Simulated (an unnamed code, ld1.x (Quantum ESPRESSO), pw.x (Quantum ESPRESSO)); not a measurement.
# From atom to crystal: TM potential for Pt

```json
{
  "Element": "Pt (Z = 78)",
  "Generator": "ld1.x (Quantum ESPRESSO) 7.5",
  "Type": "norm-conserving Troullier–Martins (Kleinman–Bylander form)",
  "Functional": "PBEsol",
  "Relativity": "scalar-relativistic",
  "Frozen core": "[Xe] 4f14",
  "Valence charge": "10",
  "Reference configuration": "5d9 6s1 6p0",
  "Partial waves": "6p (bound, empty): rc 3.40 bohr; 5d (bound): rc 2.36 bohr; 6s (bound): rc 2.00 bohr",
  "Local potential": "the s channel",
  "Core correction": "a·sin(br)/r model core, default radius (core density twice the valence density)"
}
```

Crystal test: diamond Pt in pw.x 7.5, no spin, 8³ k-points, Fermi–Dirac smearing 0.01 Ry, cutoffs 70/280 Ry. The reference is all-electron LAPW (unnamed code) with the same functional, mesh and smearing; V0 and B0 come from Birch–Murnaghan fits to the pressures at five volumes. Errors are pseudo minus all-electron; Δ is the rms difference of the E(V) curves that follow from these fits, minima aligned, over ±6 % about the mean V0. Mesh and smearing are coarse, so the numbers serve the comparison and aren't converged zero-temperature values; the lattice is a test structure that the element need not adopt.

```csv
V (Å³/atom),P all-electron (GPa),P pseudo (GPa)
21.883,8.27,15.54
22.459,3.95,10.53
23.035,0.28,6.22
23.611,-2.84,2.56
24.187,-5.50,-0.58
```

All-electron: a0 = 5.695 Å (V0 = 23.08 Å³/atom), B0 = 133.8 GPa.

Pseudopotential: mean pressure error (GPa): +6.02; a0 (Å): 5.775; a0 error (%): +1.41; B0 error (%): -6.6; Δ (meV/atom): 28.1. The largest radius (3.40 bohr) exceeds half the bond length (2.33 bohr), so the spheres overlap, which is one possible source of error among others. This is a poor potential for the solid.

Q: At the middle volume, how do free energy and pressure move when the wave cutoff is lowered (ecutrho kept at four times it)?

A:

| cutoff (Ry) | shift of F (meV/atom) | shift of P (GPa) |
| --- | --- | --- |
| 32 | +272.5 | -16.72 |
| 42 | +21.0 | +0.02 |
| 56 | +5.6 | +0.75 |

The run at the middle volume (29 k-points, 8 iterations) took about 32 s on one core of a shared host (Intel(R) Xeon(R) Platinum 8259CL CPU @ 2.50GHz, 96 threads, 755 GiB, load 67).
